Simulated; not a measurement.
**ZnCdS2: balancing the decomposition**

All numbers below come from an electronic-structure code, DFT PBE, scalar-relativistic, plane waves, PAW. Settings: cutoff 420 eV, Γ-centred meshes spaced at most about 0.3 Å⁻¹ (2π included), Gaussian smearing. No spin polarisation.

Formation energies are uncorrected and refer to the elements' standard structures at the same level.

All energies are static (0 K, no zero-point motion). The reference form of S is held partly by dispersion forces, which this level lacks.

A trial structure of ZnCdS2 (reached from: GaAgTe2 type (P-4m2); relaxed: space group P-4m2 (No. 115), a = 3.996 Å, c = 5.744 Å) has a formation energy of -0.724 eV/atom. At its composition the lowest mixture among the elements and 6 reference phases computed alike (others may be missing) consists of these:

| phase | source | ΔE_f (eV/atom) |
| --- | --- | --- |
| CdS (P6_3mc) | COD | -0.660 |
| ZnS (F-43m) | COD | -0.822 |

Problem. Write the balanced decomposition and find its energy per atom, per formula unit and per mole of formula units.

Solution. Balancing Zn, Cd and S gives ZnCdS2 → CdS + ZnS. The left side holds 4 atoms, and the products take 2/4 (CdS) and 2/4 (ZnS) of them. The mixture therefore lies at 2/4 × (-0.660) + 2/4 × (-0.822) = -0.741 eV/atom. The reaction energy is -0.741 − (-0.724) = -0.017 eV/atom. Times 4 atoms that is -0.068 eV per ZnCdS2, and times 96.485 it is -7 kJ per mole of ZnCdS2. Decomposition is downhill, so the trial structure is unstable against this mixture. A margin this small is within the errors of the functional.
